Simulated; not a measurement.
What DFT gives for Sr$_{2}$TiZnO$_{6}$

```
Ti Zn Sr O
1.0
     0.00631    3.91788    3.91657
     4.01554   -0.03412    3.95700
     3.96103    3.90379    0.02040
Ti Zn Sr O
1 1 2 6
Direct
  0.97182 0.03281 0.97911
  0.54693 0.44794 0.48120
  0.25782 0.21126 0.24371
  0.72163 0.82313 0.77545
  0.79458 0.24777 0.25362
  0.22459 0.71789 0.28462
  0.23706 0.77689 0.80392
  0.73877 0.23086 0.70917
  0.27189 0.22248 0.76711
  0.76396 0.71583 0.24155
```

Single point with r2SCAN, no spin polarisation. Cutoff 500 eV, PAW datasets, 4×4×4 (shifted by 0.5, 0, 0.5 steps) k mesh, fermi-dirac filling (width 0.0584 eV).

**Question.** Which element gives electrons and which takes them?

**Answer.** Bader charges in e: Sr +1.59 to +1.63, Ti +2.23, Zn +1.55, O -1.25 to -1.06. In the mean Ti gives up most and O takes most.

**Question.** Which atom feels the largest force, and which way?

**Answer.** The largest is on O8: 9.14 eV/Å, components (2.85, 8.56, 1.47). It makes 159° with the line to a nearest neighbour, Zn2 at 1.65 Å, pointing away from it.

**Question.** What is the formation energy?

**Answer.** -2.11 eV an atom against the elements' usual phases (free molecules for gases, crystals otherwise, with no correction for O₂ or N₂), so it is bound against them; other compounds may still compete. Relaxing would lower it.

**Question.** What does the stress say?

**Answer.** The pressure is 11.7 GPa (compression positive), so with the atoms held at these fractions the cell would first expand; the forces are large, so a full relaxation may end otherwise. The principal stresses 5.9, 9.4, 19.8 GPa differ, so its shape would change too.

**Question.** Describe some of the short contacts.

**Answer.** Zn–O at 1.65 Å: least valence density 1.19 e/Å³ and ELF 0.30 there. Ti–O at 1.76 Å: least valence density 1.24 e/Å³ and ELF 0.35 there. Sr–O at 2.18 Å: least valence density 0.52 e/Å³ and ELF 0.16 there. These are pseudo-fields; inside the PAW spheres they differ from the all-electron ones.

**Question.** Is there a gap?

**Answer.** It is a metal, with about 8.5 states/eV a cell as the mean within 0.25 eV of the Fermi level, mostly O p (87 %).

Origin: a cell with some sites substituted, so it need not be a known compound. Caveats: many states at the Fermi level without spin polarisation, so a magnetic state may lie lower; correlation that this level lacks may open a gap in such a compound; the k mesh is coarse if the cell is a metal; atoms or cell far from equilibrium.

Timing: the run behind this (10 atoms in its input) needed 2.3 min on 2 threads (processor not recorded). The program was a development build.
